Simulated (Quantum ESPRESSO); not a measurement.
## AgAu: single point with PBE

AgAu:

```
Ag Au
1.0
     0.00000    2.58378    2.58378
     2.58378    0.00000    2.58378
     2.58378    2.58378    0.00000
Ag Au
1 1
Direct
  0.48775 0.49521 0.50580
  0.01314 0.99429 0.01789
```

The cell was built by a generator and needn't be a form met in nature.

The cell isn't the ideal one: atoms moved at random, drawn with an rms of 0.05 Å.

```json
{
 "Program": "Quantum ESPRESSO 7.5",
 "Task": "single point",
 "Functional": "PBE",
 "Potentials or basis": "SSSP 1.3 efficiency PBE",
 "Cutoff": "816 eV",
 "Density cutoff": "3265 eV",
 "k mesh": "9 × 9 × 9",
 "Occupations": "fermi-dirac, width 0.05 eV",
 "Spin": "no spin polarisation"
}
```

The pressure is 27.9 GPa, the largest force is 1.542 eV/Å and the band gap on the k mesh is none (metal or under the smearing width).

Forces on the atoms (eV/Å):
```
Ag   0.358  1.268  0.801
Au  -0.358 -1.268 -0.801
```

Stress tensor (GPa, compression positive):
```
26.35 -0.37 -0.24
-0.37 29.67 -0.82
-0.24 -0.82 27.57
```

Levels at points of the mesh, in eV from the Fermi level:
```tsv
k point	band 16	band 17	band 18	band 19	band 20	band 21	band 22	band 23
(0.00, 0.00, 0.00)	-1.86	-1.85	-0.51	-0.51	9.82	9.84	9.88	10.30
```

It took 5.7 min on 1 thread of Arm Neoverse V1 (shared host), peak memory 0.32 GiB.

The run has no spin-orbit coupling, so splittings on Au are missing.
